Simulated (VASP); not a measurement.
# Mg: saddle point by the improved dimer method

Mg, defect, 15 atoms in the cell. PBE, improved dimer method; PAW potentials Mg (PBE set).

Path: a Mg atom hops into a neighbouring Mg vacancy; Atoms free in the vibrations (from 0): 1, 2, 3, 8, 9.

## Input

INCAR.step1:
```
SYSTEM = Mg
PREC = Accurate ; ENCUT = 200
EDIFF = 1E-7 ; ISMEAR = 1
SIGMA = 0.1 ; LREAL = .False.
LASPH = .True. ; NELM = 100
ALGO = Normal ; LWAVE = .False.
LCHARG = .False. ; ISYM = 0
KPAR = 4 ; IBRION = 2
NSW = 100 ; ISIF = 2
EDIFFG = -0.005 ; POTIM = 0.5
```

INCAR.step2, as INCAR.step1 but for:
```
- EDIFF = 1E-7
- EDIFFG = -0.005
+ EDIFF = 1E-6
+ EDIFFG = -0.02
```

INCAR.step3, as INCAR.step2 but for:
```
- IBRION = 2
- NSW = 100
- ISIF = 2
- POTIM = 0.5
+ IBRION = 44
+ NSW = 300
```

INCAR.step4, as INCAR.step3 but for:
```
- EDIFF = 1E-6
- IBRION = 44
- NSW = 300
- EDIFFG = -0.02
+ EDIFF = 1E-7
+ IBRION = 5
+ NFREE = 2
+ POTIM = 0.015
+ NSW = 1
```

KPOINTS:
```
k-points
0
Gamma
  3 3 3
```

POSCAR.step1:
```
Mg
1.0
    7.0910579868      0.0000000000      0.0000000000
    0.0000000000      7.0910579868      0.0000000000
    0.0000000000      0.0000000000      7.0910579868
Mg
15
Direct
    0.5000000000      0.0000000000      0.0000000000
    0.0000000000      0.5000000000      0.0000000000
    0.0000000000      0.0000000000      0.5000000000
    0.2500000000      0.2500000000      0.2500000000
    0.5000000000      0.5000000000      0.0000000000
    0.5000000000      0.0000000000      0.5000000000
    0.7500000000      0.2500000000      0.2500000000
    0.0000000000      0.5000000000      0.5000000000
    0.2500000000      0.7500000000      0.2500000000
    0.2500000000      0.2500000000      0.7500000000
    0.5000000000      0.5000000000      0.5000000000
    0.7500000000      0.7500000000      0.2500000000
    0.7500000000      0.2500000000      0.7500000000
    0.2500000000      0.7500000000      0.7500000000
    0.7500000000      0.7500000000      0.7500000000
```

POSCAR.step2:
```
Mg
1.0
    7.0910579868      0.0000000000      0.0000000000
    0.0000000000      7.0910579868      0.0000000000
    0.0000000000      0.0000000000      7.0910579868
Mg
15
Direct
    0.5000000000      0.0000000000      0.0000000000
    0.0000000000      0.5000000000      0.0000000000
    0.0000000000      0.0000000000      0.5000000000
    0.0000000000      0.0000000000      0.0000000000
    0.5000000000      0.5000000000      0.0000000000
    0.5000000000      0.0000000000      0.5000000000
    0.7500000000      0.2500000000      0.2500000000
    0.0000000000      0.5000000000      0.5000000000
    0.2500000000      0.7500000000      0.2500000000
    0.2500000000      0.2500000000      0.7500000000
    0.5000000000      0.5000000000      0.5000000000
    0.7500000000      0.7500000000      0.2500000000
    0.7500000000      0.2500000000      0.7500000000
    0.2500000000      0.7500000000      0.7500000000
    0.7500000000      0.7500000000      0.7500000000
```

POSCAR.step3:
```
Mg                                      
1.0
    7.0910579868      0.0000000000      0.0000000000
    0.0000000000      7.0910579868      0.0000000000
    0.0000000000      0.0000000000      7.0910579868
Mg
15
Direct
    0.5093994608      1.0058153818      0.0142027455
    0.0114221575      0.5023664825      0.0124154296
    0.0073262520      1.0123693599      0.5012028630
    0.1427044704      0.1339689169      0.1323375142
    0.5028497818      0.5017589580      0.0100475059
    0.5025409051      0.0143828167      0.5029703241
    0.7657260668      0.2530783798      0.2537103332
    0.0173834343      0.5051805978      0.5022181793
    0.2531262255      0.7645492802      0.2590997354
    0.2528814617      0.2529549664      0.7658517311
    0.5011429252      0.5028203630      0.5061323152
    0.7646616041      0.7632828722      0.2555319098
    0.7550480513      0.2565224632      0.7603181219
    0.2489356452      0.7638044549      0.7650006131
    0.7617703120      0.7599887985      0.7630984374

    0.0187130918      0.0668955533      0.0668955334
    0.0668955780      0.0187131504      0.0668955105
    0.0668955911      0.0668955505      0.0187131591
   -0.5510718241     -0.5510718771     -0.5510718972
    0.0187130815      0.0187131214      0.0668954916
    0.0187130911      0.0668955287      0.0187131467
    0.0187067490      0.0669018923      0.0669019180
    0.0668955386      0.0187131230      0.0187131476
    0.0669019054      0.0187067750      0.0669019063
    0.0669019095      0.0669019058      0.0187067378
    0.0187131089      0.0187130959      0.0187131551
    0.0187067567      0.0187067591      0.0669019241
    0.0187067566      0.0669019139      0.0187067399
    0.0669019130      0.0187067652      0.0187067732
    0.0187067529      0.0187067426      0.0187067537
```

POSCAR.step4:
```
Mg
1.0
    7.0910579868      0.0000000000      0.0000000000
    0.0000000000      7.0910579868      0.0000000000
    0.0000000000      0.0000000000      7.0910579868
Mg
15
Selective dynamics
Direct
    0.5135926666      0.0085016429      0.0101438477  F F F
    0.0100997984      0.5122620936      0.0091100400  T T T
    0.0086827429      0.0097428598      0.5133503209  T T T
    0.1339030075      0.1337031221      0.1344607310  T T T
    0.4958098988      0.4970571794      0.0142858476  F F F
    0.4970575394      0.0132216969      0.4963873223  F F F
    0.7532726655      0.2576204470      0.2570752621  F F F
    0.0151201959      0.4950830508      0.4972230306  F F F
    0.2557032581      0.7538860629      0.2574649326  T T T
    0.2580301257      0.2556594879      0.7548814211  T T T
    0.5049000084      0.5059599936      0.5064140971  F F F
    0.7699386710      0.7680247620      0.2536799364  F F F
    0.7687579117      0.2531992087      0.7700748439  F F F
    0.2521636482      0.7703724794      0.7701615353  F F F
    0.7598866156      0.7585500048      0.7594245901  F F F
```

POSCAR.step5:
```
Mg
1.0
    7.0910579868      0.0000000000      0.0000000000
    0.0000000000      7.0910579868      0.0000000000
    0.0000000000      0.0000000000      7.0910579868
Mg
15
Selective dynamics
Direct
    0.4999999973      1.0000000000      0.0000000046  F F F
    0.0000000041      0.5000000016      0.0000000033  T T T
    0.0000000054      0.9999999985      0.4999999974  T T T
    0.2406171571      0.2406171592      0.2406171599  T T T
    0.4999999960      0.5000000001      0.0000000047  F F F
    0.4999999954      0.0000000005      0.4999999969  F F F
    0.7593828418      0.2406171619      0.2406171547  F F F
    0.0000000048      0.5000000010      0.4999999968  F F F
    0.2406171613      0.7593828381      0.2406171562  T T T
    0.2406171595      0.2406171592      0.7593828432  T T T
    0.4999999952      0.4999999997      0.4999999968  F F F
    0.7593828413      0.7593828405      0.2406171548  F F F
    0.7593828393      0.2406171600      0.7593828462  F F F
    0.2406171555      0.7593828383      0.7593828430  F F F
    0.7593828461      0.7593828415      0.7593828416  F F F
```

Commands (each step's output is kept before the next begins):
```
cat potpaw_PBE.64/Mg/POTCAR > POTCAR
cp INCAR.step1 INCAR
cp POSCAR.step1 POSCAR
mpirun -np 4 vasp_std > vasp.out
cp INCAR.step2 INCAR
cp POSCAR.step2 POSCAR
mpirun -np 4 vasp_std > vasp.out
# the block under the positions in POSCAR is the starting axis: the straight line between the two relaxed ends
cp INCAR.step3 INCAR
cp POSCAR.step3 POSCAR
mpirun -np 4 vasp_std > vasp.out
# POSCAR: the saddle point
cp INCAR.step4 INCAR
cp POSCAR.step4 POSCAR
mpirun -np 4 vasp_std > vasp.out
# POSCAR: the relaxed minimum
cp POSCAR.step5 POSCAR
mpirun -np 4 vasp_std > vasp.out
```

## Result

- Barrier (eV): 0.285
- Barrier with zero-point energies (eV): 0.288
- Imaginary frequency (cm⁻¹): 76
- Imaginary modes at the saddle: 1
- Attempt frequency (THz): 1.3
- Force evaluations of the dimer: 29
- Largest force left (eV/Å): 0.0197

Vibrations (cm⁻¹; a negative value is imaginary):

| Mode | Minimum | Saddle |
|---|---|---|
| 1 | 230 | 273 |
| 2 | 226 | 247 |
| 3 | 214 | 238 |
| 4 | 211 | 226 |
| 5 | 206 | 196 |
| 6 | 203 | 191 |
| 7 | 176 | 184 |
| 8 | 162 | 183 |
| 9 | 159 | 172 |
| 10 | 158 | 150 |
| 11 | 131 | 149 |
| 12 | 127 | 149 |
| 13 | 120 | 132 |
| 14 | 112 | 115 |
| 15 | 110 | -76 |

Harmonic rate, classical:

| Temperature (K) | Jumps per second |
|---|---|
| 300 | 2.2e+07 |
| 600 | 5.3e+09 |

The cell is Mg (16 atoms) with one Mg atom missing.

The host is body-centred Mg, which isn't the element's stable structure.

Limits: the cell holds 15 atoms, so the vacancy or interstitial meets its own images and the barrier isn't that of a lone defect; the attempt frequency counts five atoms alone, the hopping one and four around it, while all others are held.

VASP 6.6.1 took 861 s on 4 cores (Intel Xeon Platinum 8559C (Emerald Rapids)), a shared host.
